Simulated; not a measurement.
Input and command of a plane-wave DFT calculation:

```yaml
crystal:
  lattice:
    - [0.0870341999, 0.0003687892, 6.0775820953]
    - [4.5423487572, 4.4454810814, 0.0622415364]
    - [-4.4684189338, 4.371551258, -0.061716291]
  atoms:
    - { symbol: Ir, position: [0.0027656623, 0.0012391269, 0.9995674624] }
    - { symbol: Ir, position: [0.4734793044, 0.0003611382, 0.9838417748] }
    - { symbol: Ir, position: [0.9892149118, 0.5054767592, 0.5036182783] }
    - { symbol: Ir, position: [0.5798842741, 0.4500466698, 0.5376221514] }
    - { symbol: Ir, position: [0.2471196812, 0.5000700182, 0.0019791094] }
    - { symbol: Ir, position: [0.7440942821, 0.4974511251, 0.941106391] }
    - { symbol: Ir, position: [0.2644397816, 0.9911656829, 0.5447839406] }
    - { symbol: Ir, position: [0.7236992538, 0.0383331276, 0.5029682167] }
    - { symbol: O, position: [0.997434359, 0.3064147595, 0.9840337737] }
    - { symbol: O, position: [0.4965805302, 0.3062139367, 0.9918851187] }
    - { symbol: O, position: [0.9871813988, 0.8099775028, 0.5098552267] }
    - { symbol: O, position: [0.513708287, 0.8067379753, 0.50920793] }
    - { symbol: O, position: [0.254641825, 0.4906658781, 0.31149217] }
    - { symbol: O, position: [0.7373554419, 0.0110628353, 0.8063981495] }
    - { symbol: O, position: [0.988081911, 0.6937310552, 0.9892374048] }
    - { symbol: O, position: [0.4941251773, 0.6931648546, 0.9869451313] }
    - { symbol: O, position: [0.003831834, 0.1984448859, 0.5185806092] }
    - { symbol: O, position: [0.2674545, 0.492734086, 0.6911204492] }
    - { symbol: O, position: [0.2484192748, 0.0012240997, 0.2002031748] }
    - { symbol: O, position: [0.7334648217, 0.013126283, 0.1912944436] }
  symmetry: { detect: false }
basis:
  ecutwfc: 420
kpoints:
  mp_grid: { grid: [4, 3, 4] }
hamiltonian:
  xc: pbe
scf:
  occupations: { method: gaussian, width: 0.1 }
  lower_state_search: "off"
output:
  forces: true
  stress: true
  eigenvalues: true
relax:
  adjacent_minimum: "off"
  f_tol: 0.04
  max_steps: 25
  cell: { stress_tol: 0.3 }
```

```bash
dft run input.yaml --threads 4 --pin off --max-ram 9216MiB --backend cpu --events-out ev --progress --plain --runs-dir out
```

Processor: Intel(R) Xeon(R) Platinum 8259CL CPU @ 2.50GHz (Skylake/Cascade Lake), 4 threads, on a host shared with other jobs.

Task: How long does it run, and how much memory does it take?

Result: About 4.2 min on 4 threads of Intel(R) Xeon(R) Platinum 8259CL CPU @ 2.50GHz (Skylake/Cascade Lake), on a shared host, peak memory 1.5 GiB. It solves 125 bands at 26 k points (the mesh reduced by the symmetry that the task leaves, which can be less than the crystal's) with about 4729 plane waves (on the last cell), in 58 SCF iterations over 9 ionic steps.
